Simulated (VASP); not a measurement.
A run of VASP 6.6.1 is set up as follows.

Contents of INCAR:

```
SYSTEM = ZnSe
PREC = Accurate
ENCUT = 520
EDIFF = 1E-6
ISMEAR = 0
SIGMA = 0.01
LREAL = .FALSE.
LASPH = .TRUE.
NELM = 100
ALGO = Fast
ISIF = 2
LWAVE = .FALSE.
LCHARG = .FALSE.
GGA = CA
NBANDS = 16
```

The input KPOINTS:

```
Automatic mesh
0
G
  9 9 9
  0 0 0
```

Contents of POSCAR:

```
ZnSe
1.0
    0.0460705720      2.8164092904      2.8164092904
    2.8164092904      0.0460705720      2.8164092904
    2.8164092904      2.8164092904      0.0460705720
Zn Se
1 1
Direct
    0.0014031919      0.0014031919      0.0014031919
    0.2485968081      0.2485968081      0.2485968081
```

Potentials or basis: VASP PAW LDA potentials, release 64 (Zn, Se).

Launch:

```bash
$ cat potpaw_LDA.64/Zn/POTCAR potpaw_LDA.64/Se/POTCAR > POTCAR
$ mpirun -np 1 vasp_std > vasp.out
```

Estimate the pressure.

-0.3 GPa.

What does it give for the band gap on the k mesh?

1.18 eV, direct.

Stress tensor (GPa, compression positive):
```
-0.33 -0.72 -0.72
-0.72 -0.33 -0.72
-0.72 -0.72 -0.33
```

As with any semilocal functional, this LDA gap is likely too small.

The LDA single point behind this (2 atoms in its input) took 28 s (wall time) on one MPI rank of Intel Xeon 6975P-C (Granite Rapids). The host was shared, so the time is rough.
